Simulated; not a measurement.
**KCoF$_{3}$: reading a single point**

```
K Co F
1.0
     4.01372   -0.10959   -0.10798
    -0.10959    3.92712   -0.02229
    -0.10798   -0.02229    4.02354
K Co F
1 1 3
Direct
  0.49909 0.50365 0.50187
  0.05245 0.90894 0.95081
  0.56705 0.95522 0.98082
  0.98823 0.47935 0.97826
  0.99193 0.96751 0.45390
```

Level: PBE, with U_eff = 5.96 eV on Co d (all-electron-ortho-atomic projectors), spin-orbit coupling; 420 eV; 5×5×5 (shifted by 0, 0, 0.5 steps) mesh; fermi-dirac occupations (width 0.062 eV); the program, fixed geometry.

Magnetic state (reached from a saved solution, and it need not be the lowest): Co2 along (0.05, 1.00, 0.01).

Charges: Bader charges in e: K +0.87, Co +1.49, F -0.79. In the mean Co gives up most and F takes most.
Forces: The largest is on Co2: 5.95 eV/Å, components (0.80, 5.90, -0.05). It makes 176° with the line to a nearest neighbour, F4 at 1.70 Å, pointing away from it.
Stress: The pressure is 17.4 GPa (compression positive), so with the atoms held at these fractions the cell would first expand; the forces are large, so a full relaxation may end otherwise. The principal stresses 8.8, 12.5, 30.9 GPa differ, so its shape would change too.
Moments: Co2 2.77 μB of spin moment in Bader basins; net size 2.99 μB a cell.
Electronic structure: The gap on the k mesh is 4.65 eV; the mesh may miss the band edges, so the true gap of this level can be smaller.
Band edges: Within 0.7 eV of the edges, the states project mainly on F p (50 %) and Co d (49 %) below the gap and on Co d (90 %) above it.

Origin: a cell with some sites substituted, so it need not be a known compound. Caveats: an odd or shifted mesh can miss the band edges, so this level's true gap may be smaller; atoms or cell far from equilibrium; gaps of Fe, Co and Ni magnets come out low on these datasets; the SCF threshold is loose for a stress.

Time and hardware: the run behind this (5 atoms in its input) took 3.7 min (wall time) on 2 threads (processor not recorded). The program was a development build.
